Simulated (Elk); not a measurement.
# Turning relativity up and down in Lu (fcc type)

```xyz
1
Lattice="0.0000 2.4433 2.4433 2.4433 0.0000 2.4433 2.4433 2.4433 0.0000" Properties=species:S:1:pos:R:3 pbc="T T T"
Lu    0.0000    0.0000    0.0000
```

The cell is a prototype at a set volume, not relaxed; it needn't be the stable phase.

Computed with Elk 11.2.3 (with local patches); functional PBE, with spin–orbit coupling. Settings: a Γ-centred 14×14×14 k mesh, Fermi–Dirac smearing of 0.082 eV, R·Kmax = 7.5, lmax = 8, sphere radii Lu 2.60 bohr, no spin polarisation. Methods: all-electron APW+lo with Dirac cores.

Elk adds spin–orbit coupling in a second variation, which leaves splittings of heavy p states low (gaps of thallium halides came out 0.2 eV above those of Dirac's equation). Elk's basis wasn't converged run by run.

The speed of light is multiplied by the factor in the first column at a fixed cell: 100 is the non-relativistic limit, and factors under 1 make relativity stronger than in nature. Core levels are depths below the Fermi level (valence top where gapped); d and s states are counted within 12 eV under the Fermi level. The bcc partner has the same volume and radius and a 14×14×14 mesh; energies are extrapolated to zero smearing.

| c/c0 | N(EF), interpolated DOS (states/eV/atom) | Lu 4s (eV) | Lu 4p splitting (eV) | centre of filled d (eV) | filled s in the sphere (e) | E(fcc) − E(bcc) (meV/atom) | sphere electrons − Z, Lu |
| --- | --- | --- | --- | --- | --- | --- | --- |
| 0.85 | 1.64 | 517.4 | 82.42 | -1.01 | ? | -83.2 | -2.178 |
| 1 | 1.60 | 480.2 | 54.24 | -0.95 | 0.28 | -91.5 | -2.161 |
| 1.5 | 1.50 | 435.6 | 21.32 | -0.89 | 0.23 | ? | -2.138 |
| 100 | 1.45 | 405.7 | 0.00 | -0.85 | 0.20 | -109.9 | -2.119 |

Q: Give the missing entry: row "0.85", column "filled s in the sphere (e)".

A: 0.33.

Q: Give the missing entry: row "1.5", column "E(fcc) − E(bcc) (meV/atom)".

A: -102.9.

Q: How does the Lu 4p splitting scale with c?

A: From c/c0 = 0.85 to 1.5 it falls from 82.42 to 21.32 eV, a power of c^-2.38. First-order theory gives c^−2; the excess comes from higher orders in (Z/c)², which pull the p1/2 state in.

Time and hardware: 8 timed runs behind this took 65 to 80 s of wall time each (median 76 s), on one thread of Arm Neoverse V2. Launch command: `OMP_NUM_THREADS=1 elk`. The hosts were shared with other jobs.
